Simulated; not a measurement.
The calculation used an electronic-structure code, DFT PBE, scalar-relativistic, plane waves, PAW. Settings: cutoff 420 eV, Γ-centred meshes spaced at most about 0.3 Å⁻¹ (2π included), Gaussian smearing. No spin polarisation in the final relaxations.

Temperature and zero-point effects are left out. All come from trial cells, and lower structures may exist.

Task: Which of these relaxed structures of GaF is the lowest in energy?
1.

```
CELL_PARAMETERS angstrom
0.00000 2.84624 2.84624
2.84624 0.00000 2.84624
2.84624 2.84624 0.00000
ATOMIC_POSITIONS crystal
Ga 0.25000 0.25000 0.25000
F 0.00000 0.00000 0.00000
```

2.

```
CELL_PARAMETERS angstrom
3.16592 0.00000 0.00000
0.00000 3.16592 0.00000
0.00000 0.00000 3.16592
ATOMIC_POSITIONS crystal
Ga 0.00000 0.00000 0.00000
F 0.50000 0.50000 0.50000
```

Result: 1. It has the zinc blende type, space group F-43m (No. 216); the next, 2, with the caesium chloride type, space group Pm-3m (No. 221), lies 53 meV/atom higher. Counting F atoms around Ga (those within 1.25 times the shortest such distance or 1.15 times the sum of covalent radii; the shortest distance is added where it is long for a bond), the lowest has Ga 4 from 2.5 Å and the next has Ga 8 from 2.7 Å.

Cells relaxed within their symmetry can be saddle points. Some types were kept out of the candidates beforehand, so the set may lack a known form.

Time and hardware: of two of the runs behind this (PBE cell relaxation; inputs of 2 atoms), the shorter took 3.3 s of wall time and the longer 4.5 s, on one thread of AMD EPYC 9R45 (Zen 5). Launch command: `dft run input.yaml --threads 1 --pin off --max-ram 2048MiB --backend cpu --events-out ev --progress --plain --runs-dir out`. The hosts were shared with other jobs. The program was a development build.
